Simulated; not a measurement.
A decomposition energy, worked out: AlIn2N3

The calculation used DFT PBE, scalar-relativistic, plane waves, PAW. Settings: cutoff 420 eV, Γ-centred meshes spaced at most about 0.3 Å⁻¹ (2π included), Gaussian smearing. No spin polarisation.

Energies over the elements count from the elements' standard structures at the same level (N₂ as a molecule), with no fitted energy shifts.

Temperature and zero-point effects are left out.

A trial structure of AlIn2N3 (reached from: a relaxed cell, shaken at random and relaxed again; relaxed: space group Imm2 (No. 44), a = 3.391 Å, b = 10.257 Å, c = 4.838 Å) has a formation energy of -0.326 eV/atom. At its composition the lowest mixture among the elements and 5 reference phases computed alike (others may be missing) consists of these:

| phase | source | ΔE_f (eV/atom) |
| --- | --- | --- |
| In (solid) | element | -0.002 |
| N2 (gas) | element | 0.000 |
| AlN (P6_3mc) | COD | -1.368 |

The lowest database cell of In (-0.002) lies slightly below the reference, hence the non-zero entry.

Question: Write the balanced decomposition and find its energy per atom, per formula unit and per mole of formula units.

Answer: Balancing Al, In and N gives AlIn2N3 → 2 In + N2 + AlN. The left side holds 6 atoms, and the products take 2/6 (In), 2/6 (N2) and 2/6 (AlN) of them. The mixture therefore lies at 2/6 × (-0.002) + 2/6 × (0.000) + 2/6 × (-1.368) = -0.457 eV/atom. The reaction energy is -0.457 − (-0.326) = -0.131 eV/atom. Times 6 atoms that is -0.786 eV per AlIn2N3, and times 96.485 it is -76 kJ per mole of AlIn2N3. Decomposition is downhill, so the trial structure is unstable against this mixture. Entropy of the gas would favour the products further at finite temperature.
